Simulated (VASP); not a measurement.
Runs of VASP 6.6.1 on TlGa. The structure is cubic, space group Fm-3m (No. 225). The conventional cell has a = 6.050 Å, b = 6.050 Å, c = 6.050 Å, α = 90.00°, β = 90.00°, γ = 90.00°. Tl (site symmetry m-3m) has 6 Ga at 3.02 Å as nearest neighbours. Around Ga (site symmetry m-3m) lie 6 Tl at 3.02 Å. The cell was built by a generator and needn't be a form met in nature.

| task | level | potentials or basis | spin | cell | k mesh | cutoff (eV) | smearing | other keys | gap on the mesh (eV) | pressure (GPa) | relaxed volume (Å³/atom) |
| --- | --- | --- | --- | --- | --- | --- | --- | --- | --- | --- | --- |
| relaxation of cell and atoms | PBE | VASP PAW PBE potentials, release 64 (Tl_d, Ga_d) | off | relaxed | 8 × 8 × 8 | 600 | methfessel-paxton 0.2 eV | - | none | 0.0 | 26.94 |
| single point | PBE | VASP PAW PBE potentials, release 64 (Tl_d, Ga_d) | off | as given | 8 × 8 × 8 | 520 | fermi-dirac 0.05 eV | - | none | -0.7 | - |
| relaxation of cell and atoms | LDA | VASP PAW LDA potentials, release 64 (Tl_d, Ga_d) | off | relaxed | 8 × 8 × 8 | 600 | methfessel-paxton 0.2 eV | - | none | 0.0 | (a) |
| single point | vdW-DF-cx | VASP PAW PBE potentials, release 64 (Tl, Ga) | SOC, no magnetisation | as given | 6 × 6 × 6 | 500 | gaussian 0.01 eV | NELMIN = 4; ALGO = All; NBANDS = 7 | - | -1.2 | - |

Problem. Fill in the values left out.

Solution. (a) 23.66.

Caveats: the PAW data sets were made with another functional, which shifts forces and pressure a little (some runs).

A k mesh can miss the band edges, and rows without SOC leave out spin-orbit coupling on Ga, Tl.

A gap of «none» marks a metal or a gap under the smearing width.

The runs don't all hold the same shells in valence.

Wall time of the runs with 2 atoms in the input: PBE single point, 11 s; PBE cell relaxation, 39 s; LDA cell relaxation, 52 s; vdW-DF-cx single point with spin-orbit coupling, 2.6 min. They ran on one MPI rank of Intel Xeon 6975P-C (Granite Rapids). Launch command of the longest: `mpirun -np 1 vasp_ncl > vasp.out`. Each time covers all that its run computed. The hosts were shared with other jobs.
